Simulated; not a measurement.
These are results of DFT PBE, scalar-relativistic, plane waves, PAW, not measurements. All cells share a 420 eV cutoff and Γ-centred k meshes spaced at most about 0.3 Å⁻¹ (about 0.25 or finer for metals, 2π included). Collinear spin in cells that started with moments and kept them past the coarse steps, no spin elsewhere.

All energies are static (0 K, no zero-point motion). All come from trial cells, and lower structures may exist.

Task: Which of these relaxed structures of RuF5 is the lowest in energy?
1.

```
CELL_PARAMETERS angstrom
4.25319 0.00000 0.00000
0.00000 4.25319 0.00000
0.00000 0.00000 6.78373
ATOMIC_POSITIONS crystal
Ru 0.50000 0.50000 0.50000
F 0.00000 0.50000 0.50000
F 0.50000 0.00000 0.50000
F 0.00000 0.00000 0.50000
F 0.50000 0.50000 0.22937
F 0.50000 0.50000 0.77063
```

2.

```
CELL_PARAMETERS angstrom
4.40437 0.00000 0.00000
-2.20218 3.81430 0.00000
0.00000 0.00000 6.75415
ATOMIC_POSITIONS crystal
Ru 0.00000 0.00000 0.50000
F 0.50000 0.00000 0.50000
F 0.00000 0.50000 0.50000
F 0.50000 0.50000 0.50000
F 0.00000 0.00000 0.22822
F 0.00000 0.00000 0.77178
```

3.

```
CELL_PARAMETERS angstrom
4.19516 0.00000 0.00000
-2.09758 3.63311 0.00000
0.00000 0.00000 4.06773
ATOMIC_POSITIONS crystal
Ru 0.00000 0.00000 0.00000
F 0.33333 0.66667 0.75410
F 0.66667 0.33333 0.75410
F 0.66667 0.33333 0.24590
F 0.33333 0.66667 0.24590
F 0.00000 0.00000 0.50000
```

4.

```
CELL_PARAMETERS angstrom
4.02380 0.00000 0.00000
-2.01190 3.48471 0.00000
0.00000 0.00000 5.32191
ATOMIC_POSITIONS crystal
Ru 0.00000 0.00000 0.00000
F 0.33333 0.66667 0.00000
F 0.66667 0.33333 0.00000
F 0.50000 0.00000 0.50000
F 0.50000 0.50000 0.50000
F 0.00000 0.50000 0.50000
```

Result: 2. It has space group P6/mmm (No. 191); the next, 1, with space group P4/mmm (No. 123), lies 33 meV/atom higher. Largest moments: 2 1.6 μB, 1 1.6 μB, 3 2.7 μB, 4 3.4 μB. Counting F atoms around Ru (those within 1.25 times the shortest such distance or 1.15 times the sum of covalent radii, 1.27 where that leaves under three; a plus sign parts nearer from farther groups), the lowest has Ru 2+6 and the next has Ru 2+4.

Weakly bound directions are ill-defined at this level, which has no dispersion term (P6/mmm at 18.9 Å³/atom, P4/mmm, P6/mmm at 10.3 Å³/atom, P6/mmm at 12.4 Å³/atom), and this can change margins and order among such cells. The magnetic state reached may not be the lowest. Cells relaxed within their symmetry can be saddle points. The part of the Crystallography Open Database at hand lists RuF5 in space group No. 14, which no cell shown has. Some candidate types were left out of the draw beforehand, so a known form may be missing.

Timing: 4 of the runs behind this (PBE cell relaxation; inputs of 6 atoms) needed 3 to 13 min of wall time each, on one thread of Arm Neoverse V1. Launch command: `dft run input.yaml --threads 1 --pin off --max-ram 2560MiB --backend cpu --events-out ev --progress --plain --runs-dir out`. The hosts were shared, so the times are rough. The program was a development build.
